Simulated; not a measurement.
Relaxing BaNa2

All numbers below come from DFT PBE, scalar-relativistic, plane waves, PAW. Cutoff 420 eV, Γ-centred k mesh, Gaussian smearing, no spin polarisation in the final step.

This is the end of a relaxation of cell and atoms.

```yaml
crystal:
  lattice:
    - [-2.66343, 2.66343, 10.32550]
    - [2.66343, -2.66343, 10.32550]
    - [2.66343, 2.66343, -10.32550]
  atoms:
    - { symbol: Na, position: [0.41889, 0.41889, 0.00000] }
    - { symbol: Na, position: [0.16889, 0.66889, 0.50000] }
    - { symbol: Na, position: [0.33111, 0.83111, 0.50000] }
    - { symbol: Na, position: [0.58111, 0.58111, 0.00000] }
    - { symbol: Ba, position: [0.00000, 0.00000, 0.00000] }
    - { symbol: Ba, position: [0.75000, 0.25000, 0.50000] }
```

The zero of energy is the elements' standard structures at the same level; no fitted shifts are applied.

What space group does it have?

I4_1/amd (No. 141). Conventional cell: a = 5.327 Å, c = 20.651 Å. Around Na lie 3 Na at 3.22–3.35 Å; Ba is coordinated by 8 Na at 4.12 Å and 4 Na at 4.39 Å.

What is its formation energy per atom?

0.05 eV/atom.

Is it a metal?

Yes, bands cross the Fermi level on the 10×10×10 mesh.

The final run used a 10×10×10 mesh on its 6-atom cell and 0.10 eV smearing. For metals, differences of a few meV/atom aren't resolved. The cell came from a trial start, so BaNa2 may not exist in this structure.

Cost: 3 runs of about 19 core-minutes in all, on Arm Neoverse N1 (shared hosts).